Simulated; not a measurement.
# Structure optimisation: sodium, simple cubic

Level of theory: DFT, PBE, plane waves (420 eV) with PAW, scalar-relativistic.

k-point mesh 9×9×9, Fermi-Dirac smearing 0.1 eV, no spin polarisation. Cell and atoms relax.

Starting structure:

```yaml
crystal:
  lattice:
    - [3.440524329, 0.0, 0.0]
    - [0.0, 3.440524329, 0.0]
    - [0.0, 0.0, 3.440524329]
  atoms:
    - { symbol: Na, position: [0.0, 0.0, 0.0] }
hamiltonian:
  xc: pbe
  pseudopotentials:
    kind: paw
    paw:
      Na: "pseudopotentials/Na.paw"
basis:
  ecutwfc: 420
  fft_grid_basis: typed
kpoints:
  mp_grid: { grid: [9, 9, 9], shift: [0, 0, 0] }
magnetization:
  spin_polarized: false
scf:
  occupations: { method: fermi_dirac, width: 0.1 }
relax:
  max_steps: 60
  f_tol: 0.01
  cell: {}
output:
  write_density: true
  write_potential: true
  elf: true
  volumetric_format: npy
```

Problem. The pressure at the start is -0.1 GPa. By how much does the volume change?

Solution. From 40.73 to 39.81 Å³ per atom, -2.3 %. The final cell has a = 3.414 Å.

Problem. How much energy does the relaxation gain?

Solution. 0.4 meV per atom.

Path of the relaxation (the plane waves are chosen anew near the end, which can shift the energy a little):

| step | E − E(final) (meV/atom) | V (Å³/atom) | P (GPa) | max force (eV/Å) |
| --- | --- | --- | --- | --- |
| 0 | 0.36 | 40.726 | -0.13 | 0.000 |
| 1 | 0.25 | 40.574 | -0.11 | 0.000 |
| 2 | -0.01 | 39.807 | 0.00 | 0.000 |
| 3 | 0.00 | 39.807 | 0.00 | 0.000 |

Run time: the PBE relaxation behind this needed 4.8 s of wall time on one thread of Intel Xeon Platinum 8259CL (Skylake/Cascade Lake). Command: `dft run input.yaml --threads 1 --pin off --max-ram 3584MiB --backend cpu --events-out ev --progress --plain --runs-dir out`. The host was shared with other jobs. The program was a development build.
